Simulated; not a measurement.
Method: DFT PBE, scalar-relativistic, plane waves, PAW. Settings: cutoff 420 eV, Γ-centred meshes spaced at most about 0.3 Å⁻¹, and about 0.25 Å⁻¹ or finer for metals (2π included), Gaussian smearing. No spin polarisation.

Each guess is relaxed in cell and atoms at zero pressure, on a coarse mesh first where it starts far from rest and then on a converged one. The steps can't lower the symmetry of the start, but it can rise. Energies are static (0 K, no zero-point motion).

Two unrelaxed guesses for Si2C:

Guess 1.

```
CELL_PARAMETERS angstrom
2.73448 0.00000 0.00000
-1.36724 2.36813 0.00000
0.00000 0.00000 13.34433
ATOMIC_POSITIONS crystal
Si 0.33333 0.66667 0.41667
Si 0.33333 0.66667 0.75000
Si 0.66667 0.33333 0.25000
Si 0.66667 0.33333 0.58333
C 0.33333 0.66667 0.08333
C 0.66667 0.33333 0.91667
```

Guess 2.

```
CELL_PARAMETERS angstrom
4.73797 0.00000 0.00000
-2.36899 4.10320 0.00000
0.00000 0.00000 4.44488
ATOMIC_POSITIONS crystal
Si 0.00000 0.00000 0.00000
Si 0.33333 0.00000 0.50000
Si 0.00000 0.33333 0.50000
Si 0.66667 0.66667 0.50000
C 0.66667 0.33333 0.00000
C 0.33333 0.66667 0.00000
```

**Question.** Which guess leads to the lower structure, and by how much?

**Answer.** Guess 1 ends lower, by 0.30 eV/atom. Guess 1: P-3m1 at 14.4 Å³/atom → P-3m1 at 13.7 Å³/atom; Guess 2: P-62m at 14.4 Å³/atom → P-62m at 11.0 Å³/atom. Counting C atoms around Si (those within 1.25 times the shortest such distance or 1.15 times the sum of covalent radii, 1.27 where that leaves under three; the shortest distance is added where it exceeds 1.18 times the sum of covalent radii; a slash parts the counts of unlike sites), the end of guess 1 has Si 1 from 2.3 Å/3 and the end of guess 2 has Si 4/6 from 3.0 Å. End of guess 1. Conventional cell: a = 3.110 Å, c = 9.841 Å. Around Si on its first site lies 1 C at 2.28 Å; Si on its second site is surrounded by 3 C at 1.81 Å; C is surrounded by 3 Si at 1.81 Å and 1 Si at 2.28 Å. End of guess 2. Conventional cell: a = 5.272 Å, c = 2.733 Å. Si on a site of symmetry -62m has 6 Si at 2.57 Å and 2 Si at 2.73 Å; Si on a site of symmetry m2m has 4 C at 2.10 Å, 2 Si at 2.57 Å and 6 Si at 2.73–2.75 Å; C is surrounded by 6 Si at 2.10 Å.

Ends held by symmetry can be saddle points. Neither end is the lowest form computed: that has space group P-6m2 (No. 187) and lies 283 meV/atom below the better end. Even the lowest of the cells shown lies +0.53 eV/atom against the elements. No dispersion correction is applied, so the spacing and binding between layers, chains or molecules are poorly described (P-3m1), and this can change margins and order among such cells. Some structure types and database cells were kept out of the candidates from the start, so a known form may be missing.
